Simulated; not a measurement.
Computed with DFT PBE, scalar-relativistic, plane waves, PAW. Settings: cutoff 420 eV, Γ-centred meshes spaced at most about 0.3 Å⁻¹, and about 0.25 Å⁻¹ or finer for metals (2π included), Gaussian smearing. No spin polarisation.

These are static total energies at zero pressure.

Task: Order these relaxed structures of Hg₂O by energy, lowest first, with the energy over the lowest of them.
A.

Space group Cmcm (No. 63). a = 7.194 Å, b = 7.007 Å, c = 6.724 Å, α = 90.00°, β = 90.00°, γ = 90.00°
```json
{"atom": "Hg", "site": "4a", "symmetry": "2/m..", "x": "0.0000", "y": "0.0000", "z": "0.5000"}
{"atom": "Hg", "site": "4c", "symmetry": "m2m", "x": "0.5000", "y": "0.0610", "z": "0.2500"}
{"atom": "O", "site": "4c", "symmetry": "m2m", "x": "0.5000", "y": "0.3426", "z": "0.7500"}
```

B.

Space group Fmmm (No. 69). a = 6.133 Å, b = 10.235 Å, c = 11.448 Å, α = 90.00°, β = 90.00°, γ = 90.00°
```csv
atom,site,symmetry,x,y,z
Hg,16m,m..,0.0000,0.1748,0.3847
O,8f,222,0.7500,0.2500,0.2500
```

C.

Space group R-3m:H (No. 166). a = 3.482 Å, b = 3.482 Å, c = 15.426 Å, α = 90.00°, β = 90.00°, γ = 120.00°
| atom | site | symmetry | x | y | z |
| --- | --- | --- | --- | --- | --- |
| Hg | 6c | 3m | 0.6667 | 0.3333 | 0.0953 |
| O | 3a | -3m | 0.0000 | 0.0000 | 0.0000 |

Result: A (0 meV/atom), B (64 meV/atom), C (106 meV/atom). Forms: A Cmcm; B Fmmm; C anti-cadmium chloride type, R-3m. Counting O atoms around Hg (those within 1.25 times the shortest such distance or 1.15 times the sum of covalent radii; the shortest distance is added where it is long for a bond; a slash parts the counts of unlike sites): A has Hg 1 from 2.8 Å/2; B has Hg 2; C has Hg 3 from 2.5 Å. All come from invented guesses. The lowest form computed isn't among them: it has space group C2 (No. 5), 22.5 Å³/atom and lies 14 meV/atom below the best shown.

No dispersion correction is applied, so the spacing and binding between layers, chains or molecules are poorly described (Cmcm, Fmmm), and this can change margins and order among such cells. These runs have no spin–orbit coupling, which can matter for Hg. Cells relaxed within their symmetry can be saddle points. Some types were kept out of the candidates beforehand, so the set may lack a known form.
